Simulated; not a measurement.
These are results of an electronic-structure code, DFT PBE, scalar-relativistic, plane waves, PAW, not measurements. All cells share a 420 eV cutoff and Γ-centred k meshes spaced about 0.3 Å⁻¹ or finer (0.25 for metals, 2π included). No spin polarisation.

Temperature and zero-point effects are left out.

Two relaxed structures of Al5As:

A.

```
CELL_PARAMETERS angstrom
4.25687 -2.54144 0.00000
4.25687 2.54144 0.00000
-2.33108 0.00000 4.76416
ATOMIC_POSITIONS crystal
Al 0.98146 0.34222 0.49129
Al 0.31512 0.68488 0.50000
Al 0.65778 0.01854 0.50871
Al 0.84265 0.81610 0.99616
Al 0.18390 0.15735 0.00384
As 0.51909 0.48091 0.00000
```

B.

```
CELL_PARAMETERS angstrom
4.73593 0.00000 0.00000
0.00000 1.44709 7.50659
0.00000 -1.44709 7.50659
ATOMIC_POSITIONS crystal
Al 0.00000 0.00357 0.00357
Al 0.00000 0.66866 0.66866
Al 0.00000 0.33647 0.33647
Al 0.50000 0.55276 0.55276
Al 0.50000 0.88948 0.88948
As 0.50000 0.21574 0.21574
```

Question: Which placement of the atoms is lower in energy, and by how much?

Answer: They are level within the accuracy (2 meV/atom apart, with A the lower in these runs). The two share one framework of sites and differ in which element sits where. A has Al and As ordered on hcp sites, space group C2 (No. 5), 17.2 Å³/atom and no gap on its mesh; B has Al and As ordered on hcp sites, space group Amm2 (No. 38), 17.1 Å³/atom and no gap. Counting Al atoms around As (those within 1.25 times the shortest such distance or 1.15 times the sum of covalent radii; the shortest distance is added where it is long for a bond), A has As 12 and B has As 10 from 2.8 Å. Even the lower one lies +0.08 eV/atom against the reference forms of the elements (uncorrected), so neither is stable at this level. Both come from trial cells of a structure search, whose lowest cell (Pmm2, 19.3 Å³/atom) lies 106 meV/atom below the lower of the two.

For metals, differences of a few meV/atom aren't resolved. Cells relaxed within their symmetry can be saddle points.

Cost: 3 of the runs behind this (PBE cell relaxation; inputs of 6 to 12 atoms) took 8.3 to 16 min of wall time each, on one thread of Intel Xeon at 2.5 GHz (Skylake/Cascade Lake). Launch command: `dft run input.yaml --threads 1 --pin off --max-ram 2560MiB --backend cpu --events-out ev --progress --plain --runs-dir out`. The hosts were shared, so the times are rough. The program was a development build.
